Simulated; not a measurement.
# zigzag MoTe2 nanoribbon (N = 4, bare edges): bands by functional and under strain

What gap, if any, does the zigzag MoTe2 nanoribbon (N = 4, bare edges) have, and how does it change with the functional and under strain?

Method: DFT PBE, plane waves, PAW; relaxation of a wire's period, in the first sound run; inputs show where later runs differ.

**1. Starting point**

The cell holds 12 atoms: 4 Mo and 8 Te. Its edges and angles: a = 17.248 Å, b = 10.620 Å, c = 3.550 Å, α = 90.0°, β = 90.0°, γ = 90.0°. Vacuum lies along a and b. The structure's axis is c.

**2. Relaxing the period**

Band widths follow the bond lengths, so the wire is relaxed first. The atoms and the third cell vector are free; the box across stays fixed as vacuum. Moments are seeded so that a magnetic state can form if it lies lower. A Fermi-Dirac smearing is set since the result may be a metal. The pressure printed is a third of the stress's trace over the whole box, vacuum included; only the stress along the axis is relaxed.

input.yaml

```yaml
crystal:
  lattice:
    - [17.248, 0.0, 0.0]
    - [0.0, 10.62, 0.0]
    - [0.0, 0.0, 3.55]
  atoms:
    - { symbol: Mo, position: [0.202922078, 0.5, 0.0], spin: 0.6 }
    - { symbol: Te, position: [0.440583657, 0.670433145, 0.0] }
    - { symbol: Te, position: [0.440583657, 0.329566855, 0.0] }
    - { symbol: Mo, position: [0.559414446, 0.5, 0.0] }
    - { symbol: Te, position: [0.797076025, 0.670433145, 0.0] }
    - { symbol: Te, position: [0.797076025, 0.329566855, 0.0] }
    - { symbol: Te, position: [0.262337473, 0.670433145, 0.5] }
    - { symbol: Te, position: [0.262337473, 0.329566855, 0.5] }
    - { symbol: Mo, position: [0.381168262, 0.5, 0.5] }
    - { symbol: Te, position: [0.618829841, 0.670433145, 0.5] }
    - { symbol: Te, position: [0.618829841, 0.329566855, 0.5] }
    - { symbol: Mo, position: [0.73766063, 0.5, 0.5], spin: 0.6 }
magnetization:
  spin_polarized: true
kpoints:
  mp_grid: { grid: [1, 1, 23] }
scf:
  occupations: { method: fermi_dirac, width: 0.05 }
hamiltonian:
  xc: pbe
relax:
  cell: { fix: [a, b, alpha, beta, gamma] }
  max_steps: 60
```

Command:

```bash
dft run input.yaml --threads 8 --pin off --max-ram 16384MiB --backend cpu --events-out ev --progress --plain --runs-dir out
```

Numbers of over 12 decimals in the logs are rounded to 6 here.

Output:

```text
Engine: dft, x86_64-unknown-linux-gnu
Pseudopotentials: kind: paw
Pseudopotential: Mo, paw, valence charge 14, recommended cutoff 420 eV (normal), Mo.paw
Pseudopotential: Te, paw, valence charge 16, recommended cutoff 420 eV (normal), Te.paw
Functional definition: PBE
  parameter kappa = 0.804
  parameter beta = 0.066725
  exchange = pbe_x(kappa = kappa, mu = beta*pi^2/3)
  correlation = pbe_c(beta = beta)
Crystal: 12 atoms, lattice volume = 650.267 Å³
Basis set: ecut = 420 eV, 12673 PW (Γ), exchange–correlation on 240×144×48 points (8 copies of the dense FFT grid, shifted against one another)
Bands: 112, of which v1, the nominal top of the filled ones, is band 92 counted from 1 (91 counted from 0)
Symmetry: 4 space group operations
Space group: Pmm2 (ITA 25), of the structure as read, at distance tolerance 8.7e-5 Å
Magnetic group: BNS 25.57 (UNI 155), of the structure as read, at distance tolerance 8.7e-5 Å
k-points: 12 of 23
Non-local potential: Mo, projectors of the file, l = 0: 3, l = 1: 2, l = 2: 2, l = 3: 1
Non-local potential: Te, projectors of the file, l = 0: 2, l = 1: 2, l = 2: 2, l = 3: 2
PAW form: soft (Blöchl's): semilocal exchange-correlation on the pseudo side does not see the compensation charge
PAW one-centre angular grid: Mo, 590 points (default); XC on 64 Gauss nodes
PAW one-centre angular grid: Te, 590 points (default); XC on 64 Gauss nodes
Initial density: superposition of atomic densities (neutral atoms: chi_scale 0, normalization atom)
Starting moments: Σ|m| = 1.2 μB on 2 of 12 sites
Initial wavefunctions: pseudopotential atomic-orbital guess
Functional: x = pbe(κ = 0.804, μ = 0.219515), c = pbe(β = 0.066725)
SCF iter   1: F=—  HF=-75666.136782 eV  |F-HF|=—  |Δ(HF+E_count)|=         —  Δρ=1.77e-2 (↑1.77e-2 ↓1.67e-2)  dr2=1.64e1  dr2_m=2.45e-2  M=0.573 μB ∫|m|=1.176 μB  β_m=0.30  ethr=3.10e-3  ⟨swp⟩=7.7  Hψ=10529  notcnv=0  defer=7
Mixer restart at iter 1: flushing history
preconditioner: auto → LDOS  [metal: Δε(μ)=0.052 eV  Ē_g=7.100 eV  σ=0.050 eV  W_gap=0.25  n_scr=124 (ndim 8)  ℏωp=12.4 eV  f_vac=0.467  D(μ)=3.09/eV (n_scr^D=10)]
spin=Collinear: LDOS preconditioning applied to the charge; magnetization (m = ρ↑ − ρ↓) channel mixes plain (no charge-response kernel on spin).
SCF iter   2: F=—  HF=-75663.532114 eV  |F-HF|=—  |Δ(HF+E_count)|=    2.60e0  Δρ=8.45e-3 (↑8.45e-3 ↓8.28e-3)  dr2=3.72e0  dr2_m=1.43e-2  M=0.534 μB ∫|m|=1.184 μB  β_m=0.35  ethr=3.10e-3  ⟨swp⟩=3.0  Hψ=4676  notcnv=0  defer=200
SCF iter   3: F=—  HF=-75663.061823 eV  |F-HF|=—  |Δ(HF+E_count)|=   4.70e-1  Δρ=5.17e-3 (↑5.15e-3 ↓5.17e-3)  dr2=9.19e-1  dr2_m=8.19e-3  M=0.519 μB ∫|m|=1.205 μB  β_m=0.49  ethr=2.02e-3  ⟨swp⟩=2.2  Hψ=3156  notcnv=0  defer=200
SCF iter   4: F=—  HF=-75662.978416 eV  |F-HF|=—  |Δ(HF+E_count)|=   8.34e-2  Δρ=2.35e-3 (↑2.35e-3 ↓2.34e-3)  dr2=3.85e-1  dr2_m=5.24e-3  M=0.527 μB ∫|m|=1.274 μB  β_m=0.51  ethr=4.99e-4  ⟨swp⟩=2.0  Hψ=3314  notcnv=0  defer=200
SCF iter   5: F=—  HF=-75662.978372 eV  |F-HF|=—  |Δ(HF+E_count)|=   4.41e-5  Δρ=1.16e-3 (↑1.16e-3 ↓9.23e-4)  dr2=1.27e-2  dr2_m=3.52e-3  M=0.515 μB ∫|m|=1.354 μB  β_m=0.66  ethr=2.09e-4  ⟨swp⟩=3.3  Hψ=3439  notcnv=0  defer=172
SCF iter   6: F=—  HF=-75663.017397 eV  |F-HF|=—  |Δ(HF+E_count)|=         —  Δρ=2.70e-3 (↑2.70e-3 ↓2.21e-3)  dr2=2.70e-2  dr2_m=3.39e-2  M=0.674 μB ∫|m|=1.767 μB  β_m=0.66  ethr=6.92e-6  ⟨swp⟩=2.4  Hψ=3900  notcnv=0  defer=173
SCF iter   7: F=—  HF=-75663.035451 eV  |F-HF|=—  |Δ(HF+E_count)|=   1.81e-2  Δρ=2.40e-3 (↑2.40e-3 ↓1.77e-3)  dr2=4.84e-2  dr2_m=2.45e-2  M=0.749 μB ∫|m|=2.093 μB  β_m=0.30  ethr=6.92e-6  ⟨swp⟩=2.2  Hψ=4540  notcnv=0  defer=173
SCF iter   8: F=—  HF=-75663.042084 eV  |F-HF|=—  |Δ(HF+E_count)|=   6.63e-3  Δρ=1.57e-3 (↑1.57e-3 ↓1.16e-3)  dr2=3.47e-2  dr2_m=1.00e-2  M=0.783 μB ∫|m|=2.330 μB  β_m=0.76  ethr=6.92e-6  ⟨swp⟩=2.0  Hψ=5031  notcnv=0  defer=173
SCF iter   9: F=—  HF=-75663.045059 eV  |F-HF|=—  |Δ(HF+E_count)|=   2.98e-3  Δρ=5.64e-4 (↑5.64e-4 ↓4.99e-4)  dr2=1.41e-2  dr2_m=5.17e-4  M=0.856 μB ∫|m|=2.619 μB  β_m=0.64  ethr=6.92e-6  ⟨swp⟩=2.4  Hψ=5152  notcnv=0  defer=173
SCF iter  10: F=—  HF=-75663.043783 eV  |F-HF|=—  |Δ(HF+E_count)|=   1.28e-3  Δρ=3.18e-4 (↑3.18e-4 ↓3.16e-4)  dr2=3.24e-4  dr2_m=5.71e-4  M=0.839 μB ∫|m|=2.563 μB  β_m=0.78  ethr=6.92e-6  ⟨swp⟩=2.2  Hψ=4941  notcnv=0  defer=172
SCF iter  11: F=—  HF=-75663.043930 eV  |F-HF|=—  |Δ(HF+E_count)|=   1.47e-4  Δρ=1.66e-4 (↑1.66e-4 ↓1.03e-4)  dr2=6.35e-4  dr2_m=8.97e-5  M=0.870 μB ∫|m|=2.654 μB  β_m=0.80  ethr=1.76e-7  ⟨swp⟩=3.0  Hψ=5289  notcnv=0  defer=172
SCF iter  12: F=—  HF=-75663.043967 eV  |F-HF|=—  |Δ(HF+E_count)|=   3.73e-5  Δρ=8.64e-5 (↑8.64e-5 ↓5.48e-5)  dr2=1.74e-4  dr2_m=2.52e-5  M=0.871 μB ∫|m|=2.649 μB  β_m=0.74  ethr=1.76e-7  ⟨swp⟩=2.0  Hψ=3548  notcnv=0  defer=172
SCF iter  13: F=—  HF=-75663.043963 eV  |F-HF|=—  |Δ(HF+E_count)|=   3.80e-6  Δρ=1.91e-5 (↑1.91e-5 ↓1.56e-5)  dr2=8.82e-6  dr2_m=1.00e-6  M=0.868 μB ∫|m|=2.640 μB  β_m=0.68  ethr=9.45e-8  ⟨swp⟩=2.0  Hψ=3728  notcnv=0  defer=172
SCF iter  14: F=—  HF=-75663.043981 eV  |F-HF|=—  |Δ(HF+E_count)|=   1.78e-5  Δρ=1.34e-5 (↑1.34e-5 ↓1.24e-5)  dr2=1.17e-6  dr2_m=8.36e-7  M=0.868 μB ∫|m|=2.641 μB  β_m=0.84  ethr=4.79e-9  ⟨swp⟩=2.2  Hψ=4599  notcnv=0  defer=172
SCF iter  15: F=—  HF=-75663.043983 eV  |F-HF|=—  |Δ(HF+E_count)|=   1.73e-6  Δρ=5.83e-6 (↑5.41e-6 ↓5.83e-6)  dr2=7.19e-7  dr2_m=1.16e-7  M=0.869 μB ∫|m|=2.646 μB  β_m=0.79  ethr=6.33e-10  ⟨swp⟩=3.0  Hψ=5164  notcnv=0  defer=172
SCF iter  16: F=—  HF=-75663.043983 eV  |F-HF|=—  |Δ(HF+E_count)|=   3.94e-9  Δρ=3.19e-6 (↑3.19e-6 ↓2.48e-6)  dr2=1.36e-7  dr2_m=3.71e-8  M=0.869 μB ∫|m|=2.646 μB  β_m=0.79  ethr=3.91e-10  ⟨swp⟩=2.0  Hψ=4805  notcnv=0  defer=172
SCF iter  17: F=—  HF=-75663.043983 eV  |F-HF|=—  |Δ(HF+E_count)|=   3.49e-8  Δρ=1.77e-6 (↑1.77e-6 ↓1.60e-6)  dr2=6.40e-8  dr2_m=1.14e-8  M=0.869 μB ∫|m|=2.647 μB  β_m=0.72  ethr=7.38e-11  ⟨swp⟩=2.1  Hψ=4850  notcnv=0  defer=172
SCF iter  18: F=—  HF=-75663.043983 eV  |F-HF|=—  |Δ(HF+E_count)|=   3.84e-9  Δρ=9.35e-7 (↑9.35e-7 ↓6.31e-7)  dr2=3.07e-8  dr2_m=1.99e-9  M=0.869 μB ∫|m|=2.647 μB  β_m=0.72  ethr=3.48e-11  ⟨swp⟩=2.0  Hψ=9752  notcnv=0
SCF iter  19: F=-75663.043983 eV  HF=-75663.043983 eV  |F-HF|=1.41e-9  |Δ(HF+E_count)|=   1.80e-9  Δρ=4.06e-7 (↑4.06e-7 ↓2.08e-7)  dr2=2.54e-9  dr2_m=3.37e-10  M=0.869 μB ∫|m|=2.647 μB  ethr=1.67e-11  ⟨swp⟩=3.0  Hψ=6100  notcnv=0
SCF 1 converged in 19 iterations: F = -75663.043983 eV  dr2 = 2.54e-9
[...]
relax step  11: F+E_penalty+E_count = -75663.75443555 eV  Δ(F+E_penalty+E_count) = -8.937e-3 eV  max|allowed force component| = 4.186e-2 eV/Å  Δτ_max = 0.0327 Å  P = +0.052 GPa  Ω = 642.712 Å³  energy of the carried Pulay correction = +6.626e-4 eV  fix = [a, b, alpha, beta, gamma]  reactions: a +0.035, b +0.112 GPa  (14 SCF iters, accepted)
relax step  12: F+E_penalty+E_count = -75663.75421623 eV  Δ(F+E_penalty+E_count) = +2.193e-4 eV  max|allowed force component| = 5.112e-2 eV/Å  Δτ_max = 0.0303 Å  P = -0.009 GPa  Ω = 642.271 Å³  energy of the carried Pulay correction = +7.014e-4 eV  fix = [a, b, alpha, beta, gamma]  (11 SCF iters, dr2 threshold 1.09e-7 eV, rejected (line search))
relax step  13: F+E_penalty+E_count = -75663.75508348 eV  Δ(F+E_penalty+E_count) = -6.479e-4 eV  max|allowed force component| = 9.836e-3 eV/Å  Δτ_max = 0.0152 Å  P = +0.040 GPa  Ω = 641.998 Å³  energy of the carried Pulay correction = +7.255e-4 eV  fix = [a, b, alpha, beta, gamma]  reactions: a +0.024, b +0.091 GPa  (12 SCF iters, accepted)
Initial wavefunctions: pseudopotential atomic-orbital guess (no wavefunctions were taken with the density)
iter 1 solved again at ethr=4.09e-7 eV; its pass at ethr=3.10e-3 eV (dr2=7.53e-4 eV) is discarded
SCF iter   1: F=—  HF=-75663.754186 eV  |F-HF|=—  |Δ(HF+E_count)|=         —  Δρ=7.03e-6 (↑7.03e-6 ↓7.02e-6)  dr2=1.89e-7  dr2_m=1.10e-10  M=-0.848 μB ∫|m|=1.077 μB  β_m=0.65  ethr=4.09e-7  ⟨swp⟩=4.0  Hψ=18141  notcnv=0
eigensolver tolerance schedule: the retry pair's looser diagonalisation over-reported the residual by 3972.92 of it (diagonalisation noise at 1.10 of the residual, at the tolerance the schedule requests for it); recorded, not acted on — ethr = c·dr2/N_el stays at c = 1.0e-1
preconditioner: auto → LDOS  [metal: Δε(μ)=0.034 eV  Ē_g=6.788 eV  σ=0.050 eV  W_gap=0.17  n_scr=54 (ndim 8)  ℏωp=12.4 eV  f_vac=0.478  D(μ)=6.84/eV (n_scr^D=26)]
spin=Collinear: LDOS preconditioning applied to the charge; magnetization (m = ρ↑ − ρ↓) channel mixes plain (no charge-response kernel on spin).
SCF iter   2: F=—  HF=-75663.754322 eV  |F-HF|=—  |Δ(HF+E_count)|=   1.36e-4  Δρ=2.52e-6 (↑2.52e-6 ↓2.51e-6)  dr2=3.95e-8  dr2_m=1.30e-11  M=-0.848 μB ∫|m|=1.077 μB  β_m=0.54  ethr=1.03e-10  ⟨swp⟩=3.1  Hψ=6212  notcnv=0
SCF iter   3: F=—  HF=-75663.754323 eV  |F-HF|=—  |Δ(HF+E_count)|=   3.44e-8  Δρ=8.69e-7 (↑8.66e-7 ↓8.69e-7)  dr2=9.02e-9  dr2_m=1.19e-11  M=-0.848 μB ∫|m|=1.077 μB  β_m=0.58  ethr=2.14e-11  ⟨swp⟩=2.0  Hψ=4888  notcnv=0
SCF iter   4: F=—  HF=-75663.754323 eV  |F-HF|=—  |Δ(HF+E_count)|=   4.29e-9  Δρ=2.94e-7 (↑2.87e-7 ↓2.94e-7)  dr2=2.88e-9  dr2_m=2.17e-12  M=-0.848 μB ∫|m|=1.077 μB  β_m=0.57  ethr=4.90e-12  ⟨swp⟩=2.0  Hψ=3121  notcnv=0
SCF iter   5: F=—  HF=-75663.754323 eV  |F-HF|=—  |Δ(HF+E_count)|=  3.93e-10  Δρ=8.74e-8 (↑8.30e-8 ↓8.74e-8)  dr2=1.81e-10  dr2_m=1.55e-12  M=-0.848 μB ∫|m|=1.077 μB  β_m=0.63  ethr=1.57e-12  ⟨swp⟩=2.0  Hψ=2832  notcnv=0
SCF iter   6: F=-75663.754323 eV  HF=-75663.754323 eV  |F-HF|=1.02e-10  |Δ(HF+E_count)|=  1.16e-10  Δρ=3.70e-8 (↑2.84e-8 ↓3.70e-8)  dr2=6.63e-11  dr2_m=3.49e-13  M=-0.848 μB ∫|m|=1.077 μB  ethr=1.00e-12  ⟨swp⟩=3.0  Hψ=8316  notcnv=0
SCF 14 converged in 6 iterations: F = -75663.754323 eV  dr2 = 6.63e-11
relax step  14: F+E_penalty+E_count = -75663.75432251 eV  Δ(F+E_penalty+E_count) = +7.610e-4 eV  max|allowed force component| = 9.817e-3 eV/Å  Δτ_max = 0.0000 Å  P = +0.041 GPa  Ω = 641.998 Å³  fix = [a, b, alpha, beta, gamma]  reactions: a +0.024, b +0.092 GPa  stress off target by 6.55e-3 GPa on what of the cell is left free  SCF on the basis re-selected at this cell (its energy is not comparable with the rows above)  (6 SCF iters)
basis re-selected at this cell: Δ(F+E_penalty+E_count) = +7.610e-4 eV, ΔP = +0.000 GPa vs the last step (what re-selecting the basis moved, of the pressure what is left beyond the Pulay correction that the steps carried, after the strain that the cell walked since its last selection, with what the two solves' SCF thresholds leave and, on support functions, any second-order correction that the steps lacked; it is no m [...]
SCF converged after 6 iterations
Magnetization: -0.8476 μB (91.5762 up, 92.4238 down)
Absolute magnetization: 1.0813 μB (∫|ρ↑−ρ↓|, with the PAW one-centre terms)
Spin contamination: 0.1224 ħ² per cell (⟨S²⟩ above its minimum at these occupations)
Per-site moments (μB) at R_I (Å): [(0.023916, 1.109937), (-0.000321069, 1.144866), (-0.000321069, 1.144866), (-0.038038, 1.127507), (-0.193803, 1.118675), (-0.193803, 1.118675), (-0.00050772, 1.119738), (-0.00050772, 1.119738), (-0.015345, 1.109937), (-0.019249, 1.120778), (-0.019249, 1.120778), (0.053036, 1.118675)]
Free energy (F): -75663.754323 eV
Harris-Foulkes:  -75663.754323 eV  (|F-HF|=1.02e-10)
Internal energy: -75663.697050 eV  (E = F + TS)
E sigma→0 (E₀):  -75663.725686 eV
Entropy (-TS):   -0.057273 eV (-4.773 meV/atom)
Fermi energy:    3.624965 eV
--- Per-component energies (eV) ---
  E_band       = -3950.895145
  E_kinetic    = 3207.623099
  E_local      = -58586.784179  (includes V_loc(G=0)·N_el)
  E_nonlocal   = -1905.306766
  E_hartree    = 29348.746621
  E_xc         = -1724.465607
  E_vxc        = -1743.797402  (∫ρ·V_xc dr)
  E_paw        = -50107.184418  (= ΣΔE_a)
  E_vpaw       = -3620.121680  (= ΣTr[D̂ρ^β])
  E_aug_tail   = -0.001240  (compensation charges beyond the density's cutoff)
  E_ewald      = 4103.675440
  E_smearing   = -0.057273  (= −TS)
  E_closure    = -0.000000  (closes the sum)
  Σ components = -75663.754323   (vs F -75663.754323, Δ=0.00e0)
--- Forces (eV/Å), atoms counted from 1 ---
  atom   1  Mo    -0.00763700    -0.00000000    -0.00000000
  atom   2  Te    -0.00248729     0.00709631    -0.00000000
  atom   3  Te    -0.00248729    -0.00709631    -0.00000000
  atom   4  Mo     0.00981736    -0.00000000     0.00000000
  atom   5  Te     0.00222304     0.00171721     0.00000000
  atom   6  Te     0.00222304    -0.00171721     0.00000000
  atom   7  Te    -0.00281405     0.00560738    -0.00000000
  atom   8  Te    -0.00281405    -0.00560738    -0.00000000
  atom   9  Mo    -0.00359147    -0.00000000    -0.00000000
  atom  10  Te     0.00073495     0.00251529     0.00000000
  atom  11  Te     0.00073495    -0.00251529     0.00000000
  atom  12  Mo     0.00609689    -0.00000000     0.00000000
  max |Σ_I F_I| component: 8.95e-7 eV/Å
--- Stress (GPa, compression-positive) ---
        0.024262       0.000000       0.000000
        0.000000       0.091931       0.000000
        0.000000       0.000000       0.006550
  P = ⅓ Tr σ = 0.0409 GPa (0.409 kbar)
--- Relaxed structure (13 steps of the walk, 10 accepted, 1 SCFs on fresh bases) ---
  F+E_penalty+E_count = -75663.75432251 eV   max|allowed force component| = 9.817e-3 eV/Å   (the final SCF, on the basis selected at the relaxed cell)
  cell:  # Å, volume = 641.9982 Å³
    - [17.248, 0, 0]
    - [0, 10.62, 0]
    - [0, 0, 3.504859]
  atoms:
    - { symbol: Mo, position: [0.249241, 0.5, -1.249258917950644e-17] }
    - { symbol: Te, position: [0.439730, 0.667255, 2.3026508196837103e-19] }
    - { symbol: Te, position: [0.439730, 0.332745, 2.302650819683706e-19] }
    - { symbol: Mo, position: [0.563373, 0.5, -1.0676146252121444e-18] }
    - { symbol: Te, position: [0.801169, 0.655534, -1.1039247385837645e-18] }
    - { symbol: Te, position: [0.801169, 0.344466, -1.1039247385837633e-18] }
    - { symbol: Te, position: [0.248126, 0.695195, 0.5] }
    - { symbol: Te, position: [0.248126, 0.304805, 0.5] }
    - { symbol: Mo, position: [0.367623, 0.5, 0.5] }
    - { symbol: Te, position: [0.615833, 0.678199, 0.5] }
    - { symbol: Te, position: [0.615833, 0.321801, 0.5] }
    - { symbol: Mo, position: [0.728865, 0.5, 0.5] }
```

Wall time 11 min (8 threads of Intel Xeon at 2.70GHz, shared host); peak memory 3.4 GiB; 78 min of CPU time.

Step by step:

| step | energy less that of the first step (eV) | largest force component (eV/Å) | pressure (GPa) | volume (Å³) |
| --- | --- | --- | --- | --- |
| 1 | 0.0000 | 1.3462 | -0.47 | 650.27 |
| 2 | -0.3115 | 0.7342 | 0.10 | 644.68 |
| 3 | -0.5866 | 0.3437 | 0.14 | 641.81 |
| 4 | -0.6493 | 0.1641 | 0.08 | 643.44 |
| 5 | -0.6607 | 0.1173 | -0.02 | 644.26 |
| 6 | -0.6646 | 0.0819 | 0.00 | 643.96 |
| 7 | -0.6900 | 0.1744 | 0.01 | 644.63 |
| 8 | -0.6541 | 0.8947 | 0.19 | 644.26 |
| 9 | -0.7015 | 0.1913 | 0.10 | 643.24 |
| 10 | -0.7010 | 0.1173 | -0.04 | 641.94 |
| 11 | -0.7105 | 0.0419 | 0.05 | 642.71 |
| 12 | -0.7102 | 0.0511 | -0.01 | 642.27 |
| 13 | -0.7111 | 0.0098 | 0.04 | 642.00 |
| 14* | -0.7103 | 0.0098 | 0.04 | 642.00 |

Relaxation steps marked * repeat the geometry before them on a plane-wave basis chosen anew for their cell, so energy and pressure can jump there. Relaxation steps 8, 10, 12 were tried and not accepted.

Forces are held to the 4 operations that the run works with; a distortion that breaks them can't arise in this run.

| cell as run | before | after | change |
| --- | --- | --- | --- |
| c (Å) | 3.550 | 3.505 | -1.3 % |

The atoms that moved most (Å, along periodic axes as changes of fractional coordinates times the final cell, across vacuum about the mean position):

| atom | dx | dy | dz | length |
| --- | --- | --- | --- | --- |
| Mo1 | 0.799 | 0.000 | 0.000 | 0.799 |
| Te7 | -0.245 | 0.263 | 0.000 | 0.359 |
| Te8 | -0.245 | -0.263 | 0.000 | 0.359 |
| Mo9 | -0.234 | 0.000 | 0.000 | 0.234 |
| Te5 | 0.071 | -0.158 | 0.000 | 0.173 |
| Te6 | 0.071 | 0.158 | 0.000 | 0.173 |
| Mo12 | -0.152 | 0.000 | 0.000 | 0.152 |
| Te10 | -0.052 | 0.082 | 0.000 | 0.097 |

This step gave:

| Property | Result |
| --- | --- |
| energy at zero smearing | -75663.7257 eV |
| total moment | -0.8476 μB |
| absolute moment | 1.081 μB |
| cell length along the wire | 3.505 Å |

Site moment by atom:

| atom | site moment (μB) |
| --- | --- |
| Mo1 | 0.024 |
| Te2 | 0.000 |
| Te3 | 0.000 |
| Mo4 | -0.038 |
| Te5 | -0.194 |
| Te6 | -0.194 |
| Te7 | -0.001 |
| Te8 | -0.001 |
| Mo9 | -0.015 |
| Te10 | -0.019 |
| Te11 | -0.019 |
| Mo12 | 0.053 |

The cell's length comes to 3.505 Å with an absolute moment of 1.08 μB a cell.

(Continued in part 2 of 4.)

[Logs are printed without paths, hosts, clocks, repeated set-up lines and the standing remarks that a program may print on its own settings, such as how far it seeks lower states.]

[Hosts, paths, dates, database ids (printed as entryN), source tags and the programs' standing remarks are cut or masked in the printed files.]
